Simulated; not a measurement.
Sc started on a Zn site next to a Zn vacancy in spinel ZnGa2O4, 13 atoms, charge 0

A calculation with the program (PAW, plane waves); the settings stand in the input.

Input:

```yaml
crystal:
  lattice:
    - [0.000000, 4.170008, 4.170008]
    - [4.170008, 0.000000, 4.170008]
    - [4.170008, 4.170008, 0.000000]
  atoms:
    - { symbol: Sc, position: [0.085592, 0.163004, 0.113097], spin: 1 }
    - { symbol: Ga, position: [0.519652, 0.488326, 0.498532] }
    - { symbol: Ga, position: [0.520254, 0.477081, 0.001311] }
    - { symbol: Ga, position: [0.498981, 0.020968, 0.486248] }
    - { symbol: Ga, position: [0.979404, 0.507091, 0.509308] }
    - { symbol: O, position: [0.253753, 0.252127, 0.261065] }
    - { symbol: O, position: [0.280749, 0.233957, 0.721924] }
    - { symbol: O, position: [0.266429, 0.716600, 0.261010] }
    - { symbol: O, position: [0.723512, 0.253125, 0.264582] }
    - { symbol: O, position: [0.766075, 0.743223, 0.243187] }
    - { symbol: O, position: [0.724105, 0.767440, 0.726302] }
    - { symbol: O, position: [0.762468, 0.270567, 0.721254] }
    - { symbol: O, position: [0.294439, 0.733046, 0.755725] }
kpoints:
  mp_grid: { grid: [2, 2, 2] }
hamiltonian:
  xc: pbesol
magnetization:
  spin_polarized: true
scf:
  occupations: { method: fermi_dirac, width: 0.01 }
  max_iter: 80
  mixing: { algorithm: linear }
output:
  forces: true
  eigenvalues: true
  stress: true
```

Started with:

```sh
dft run in.yaml --threads 8 --pin off --max-ram 13300MiB --runs-dir r --events-out ev --progress --plain
```

The output:

```
Error: YAML parse error: error: line 29 column 24: unknown variant `linear`, expected one of auto, anderson, broyden, msr1
  --> <input>:29:24
   |
27 |   occupations: { method: fermi_dirac, width: 0.01 }
28 |   max_iter: 80
29 |   mixing: { algorithm: linear }
   |                        ^ unknown variant `linear`, expected one of auto, anderson, broyden, msr1
30 | output:
31 |   forces: true
   |
```

The input was rejected before any iteration.
